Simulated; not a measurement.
# Ni: the change of energy less free atoms and pressure with volume per atom

Results calculated with an electronic-structure code, not measured. Periodic Kohn-Sham DFT of a crystal at fixed atoms; pressure and stress are positive in compression; the energy is the free energy less that of spherical unpolarised free atoms; site moments are those in the method's own spheres, positive along +z.

Cell of the first row (space group Im-3m, No. 229):
```
Ni
1.0
     -1.3820     1.3820     1.3820
      1.3820    -1.3820     1.3820
      1.3820     1.3820    -1.3820
Ni
1
Direct
  0.00000 0.00000 0.00000
```

Settings of every row: method all-electron LAPW; functional PBE; relativity scalar; k mesh 18x18x18; filling fermi-dirac; smearing width 0.08 eV; basis error target 0.5 meV/atom; nucleus gaussian.

Atom:
| element | start moment (bohr magneton) |
| --- | --- |
| Ni | 1.5 |

Limits: the cell comes from a prototype or a list of computed structures and needn't be the stable phase; with one magnetic atom in the cell only parallel moments are possible.

| row | volume per atom (Å³) | energy less free atoms (eV/atom) | pressure (GPa) | cell moment (bohr magneton) |
| --- | --- | --- | --- | --- |
| 1 | 10.558 | -7.0101 | 8.587 | 0.534 |
| 2 | 10.778 | ? | ? | ? |
| 3 | 10.998 | -7.0214 | 0.01 | 0.561 |
| 4 | 11.218 | -7.0189 | -3.591 | 0.572 |
| 5 | 11.438 | -7.0117 | -6.795 | 0.581 |

Question: what energy less free atoms and pressure should row 2 give?

Worked fit of energy less free atoms. Take u = (V_r/V)^(2/3) − 1 with V_r = 11.108 Å³ an atom, which is twice the finite (Eulerian) strain; such expansions in the strain, on which the Birch-Murnaghan equation of state is built, carry the rest volume and the bulk modulus. The shown rows have u = 0.03443, 0.00666, -0.00655, -0.01933. Least squares give energy less free atoms = −7.02077 − 0.1893 × u + 14.502 × u² eV/atom; a straight line predicts inner rows, each left out in turn, worse (root mean square 0.0064 against 2.4e-05 eV/atom). All shown rows lie on it to the printed digit. Its lowest point lies at u = 0.0065, or V = 11 Å³ an atom, and the curvature there gives the bulk modulus at fixed shape and fractions, B = (4/9)(1 + u)² E″(u)/V = 190 GPa. The withheld row has u = 0.02031, so the fit gives −7.02077 − 0.1893 × (0.02031) + 14.502 × (0.02031)² = -7.0186 eV/atom.

The calculation gave -7.0187 eV/atom. The fit lies 0.0001 eV/atom (0.88 % of the column's range) above it, one unit of the last digit.

Worked fit of pressure. Take u = (V_r/V)^(2/3) − 1 with V_r = 11.108 Å³ an atom, which is twice the finite (Eulerian) strain; such expansions in the strain, on which the Birch-Murnaghan equation of state is built, carry the rest volume and the bulk modulus. The shown rows have u = 0.03443, 0.00666, -0.00655, -0.01933. Least squares give pressure = −1.844 + 272.924 × u + 872.15 × u² GPa; a straight line predicts inner rows, each left out in turn, worse (root mean square 0.39 against 0.0066 GPa). The rows lie off it by 0.000, -0.002, 0.003, -0.001. The pressure vanishes at u = 0.0066, or V = 11 Å³ an atom, and there the bulk modulus at fixed shape and fractions is B = −V dP/dV = (2/3)(1 + u) dP/du = 191 GPa. The withheld row has u = 0.02031, so the fit gives −1.844 + 272.924 × (0.02031) + 872.15 × (0.02031)² = 4.059 GPa.

The calculation gave 4.053 GPa. The fit lies 0.006 GPa (0.039 % of the column's range) above it; its largest miss of a shown row is 0.003 GPa.

The other values of row 2: cell moment 0.549 bohr magneton.

Cost: 5 timed runs behind this took 38 to 44 s of wall time each (median 38 s), on one thread (processor not recorded). The program was a development build.
